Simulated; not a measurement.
# AlP (zincblende): gap against strain (xy shear, engineering strain (angle))

Zincblende AlP, relaxed with r2SCAN, then strained (xy shear, engineering strain (angle); angles, axes as in the cell below) with the atoms relaxed again within the symmetry that is left. The symmetry is F-43m (No. 216, cubic); conventional cell a = 5.479 Å, 20.55 Å³ an atom. Around Al lie 4 P at 2.37 Å; around P lie 4 Al at 2.37 Å. Calculated for a static, non-magnetic cell.

```yaml
crystal:
  lattice:
    - [0.00000, 2.73926, 2.73926]
    - [2.73926, 0.00000, 2.73926]
    - [2.73926, 2.73926, 0.00000]
  atoms:
    - { symbol: Al, position: [0.00000, 0.00000, 0.00000] }
    - { symbol: P, position: [0.25000, 0.25000, 0.25000] }
```

Gaps are the least over each mesh (PBE 8×8×8, r2SCAN 8×8×8, HSE06 6×6×6 when unstrained) and the special points, which keep their unstrained names; stress is the change from the unstrained cell, compression positive.

```
strain (%)  gap, PBE (eV)  gap, r2SCAN (eV)  gap, HSE06 (eV)  edges, HSE06  xy stress, r2SCAN (GPa)  energy rise, r2SCAN (meV/atom)
      -3.0          1.427             1.743            2.106         Γ → X                    +2.01                             3.9
     -1.13          1.548             1.870            2.230         Γ → X                    +0.76                             0.5
      -0.5          1.580             1.904            2.263         Γ → X                    +0.33                             0.1
       0.0          1.602             1.927            2.285         Γ → X                     0.00                             0.0
     +2.34          1.474             1.792            2.154         Γ → X                    -1.57                             2.4
     +4.11          1.339             1.650            2.016         Γ → X                    -2.76                             7.3
```

The meshes of the hybrids are coarse, so their gaps aren't converged to the digits shown.

Wall times with 2 atoms in the input: PBE single point (6 runs), 0.7 to 4.2 s each on 2 to 4 threads; r2SCAN single point (6 runs), 1.4 to 7.5 s each on 2 to 4 threads; HSE06 single point (6 runs), 13 to 71 s each on 2 to 4 threads, plus one NVIDIA H100 GPU for one of the runs. They ran on 2 to 4 threads of various AMD EPYC and Arm Neoverse processors (where recorded), plus one NVIDIA H100 GPU for one of the runs. The times give a sense of scale, and aren't a controlled comparison. Some hosts were shared with other jobs. The program was a development build.
